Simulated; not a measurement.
Computed with an electronic-structure code, DFT PBE, scalar-relativistic, plane waves, PAW. All cells share a 420 eV cutoff and Γ-centred k meshes spaced at most about 0.3 Å⁻¹ (about 0.25 or finer for metals, 2π included). No spin polarisation.

All energies are static (0 K, no zero-point motion).

Two forms of Al5As were relaxed alike.

A.

```xyz
6
Lattice="2.0575 -6.3387 0.0000 2.0575 6.3387 0.0000 0.0000 0.0000 3.9423" Properties=species:S:1:pos:R:3 pbc="T T T"
Al    2.0575    2.1714    0.0000
Al    2.0575   -2.1714    0.0000
Al    2.0575    0.0000    1.9712
Al    2.0575   -4.1739    1.9712
Al    2.0575    4.1739    1.9712
As    0.0000    0.0000    0.0000
```

B.

```xyz
6
Lattice="4.7359 0.0000 0.0000 0.0000 1.4471 7.5066 0.0000 -1.4471 7.5066" Properties=species:S:1:pos:R:3 pbc="T T T"
Al    0.0000    0.0000    0.0535
Al    0.0000    0.0000   10.0387
Al    0.0000    0.0000    5.0515
Al    2.3680    0.0000    8.2987
Al    2.3680    0.0000   13.3539
As    2.3680    0.0000    3.2390
```

Question: Which form is favoured at zero pressure, and by what margin per atom?

Answer: A is lower, by 12 meV/atom. A has Al and As ordered on fcc sites, space group Cmmm (No. 65), 17.1 Å³/atom and no gap on its mesh; B has Al and As ordered on hcp sites, space group Amm2 (No. 38), 17.1 Å³/atom and no gap. Counting Al atoms around As (those within 1.25 times the shortest such distance or 1.15 times the sum of covalent radii, 1.27 where that leaves under three; the shortest distance is added where it exceeds 1.18 times the sum of covalent radii), A has As 12 from 2.8 Å and B has As 10 from 2.8 Å. Even the lower one lies +0.07 eV/atom against the reference forms of the elements (uncorrected), so neither is stable at this level. In A, Al on a site of symmetry m2m has 10 Al at 2.81–2.93 Å and 2 As at 2.99 Å; Al on a site of symmetry mmm is surrounded by 4 As at 2.85 Å and 8 Al at 2.93–2.99 Å; around As lie 12 Al at 2.85–2.99 Å; 1 more site not described. In B, around Al on its first site lie 12 Al at 2.87–2.92 Å; Al on its second site has 4 As at 2.86 Å and 8 Al at 2.87–2.94 Å; As is surrounded by 10 Al at 2.84–2.98 Å and 2 As at 2.89 Å; 3 more sites not described. Both come from invented guesses. The lowest form computed isn't among them: it has space group Pmm2 (No. 25), 19.3 Å³/atom and lies 95 meV/atom below the best shown.

The k mesh leaves some 4 meV/atom of noise in the energy of each metallic cell. Cells relaxed within their symmetry can be saddle points. Some types were kept out of the candidates beforehand, so the set may lack a known form.
